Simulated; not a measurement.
The elements of this relaxed trial crystal are hidden behind letters.

```
lattice vectors (Å)
   3.0949    0.0000    0.0000
  -1.5475    2.6803    0.0000
   0.0000    0.0000    5.0124
fractional positions
X 0.3333 0.6667 0.2472
X 0.6667 0.3333 0.7528
Z 0.0000 0.0000 0.0000
```

All numbers below come from DFT PBE, scalar-relativistic, plane waves, PAW. The final run on the 3-atom cell used 420 eV, a Γ-centred 12×12×8 mesh, 0.10 eV smearing and no spin polarisation.

| Quantity | Value |
| --- | --- |
| Space group | P-3m1 (No. 164) |
| Conventional cell | a = 3.095 Å, c = 5.012 Å |
| Volume per atom | 13.86 Å³ |
| Density | 2.58 g/cm³ |
| Energy over the elements | −1.58 eV/atom |
| Gap on the 12×12×8 mesh of the 3-atom cell | 0 eV (a metal) |

Energies are uncorrected and count from the elements' standard states at the same level.

**Question.** X is an s-block element of period 3 and Z is a p-block element of period 2. Which elements are they?

**Answer.** X = Mg, Z = O, so the formula is Mg2O, here in the anti-cadmium iodide type. Density times volume gives a mean mass of 2.58 × 13.86/1.6605 = 21.5 u per atom, and this set has 21.5 u. Among the elements that the hints allow, noble gases aside, only these give it. Around Mg lie 3 O at 2.17 Å and 12 Mg at 3.06–3.10 Å; around O lie 6 Mg at 2.17 Å.

Symmetry constrained the relaxation, so the result can be a saddle point. Another cell of the same search, in P-3m1, lies 72 meV/atom lower, so this cell isn't the stable form at this level.

Wall time of the runs, where recorded: PBE single point (2 runs, 3 atoms), 8.8 to 9.3 s each; PBE cell relaxation (3 runs, 3 to 6 atoms), 17 to 88 s each. They ran on one thread of Intel Xeon at 2.5 GHz (Skylake/Cascade Lake). Launch command: `dft run input.yaml --threads 1 --pin off --max-ram 2560MiB --backend cpu --events-out ev --progress --plain --runs-dir out`. Each time covers all that its run computed. The hosts were shared, and the program was a development build.
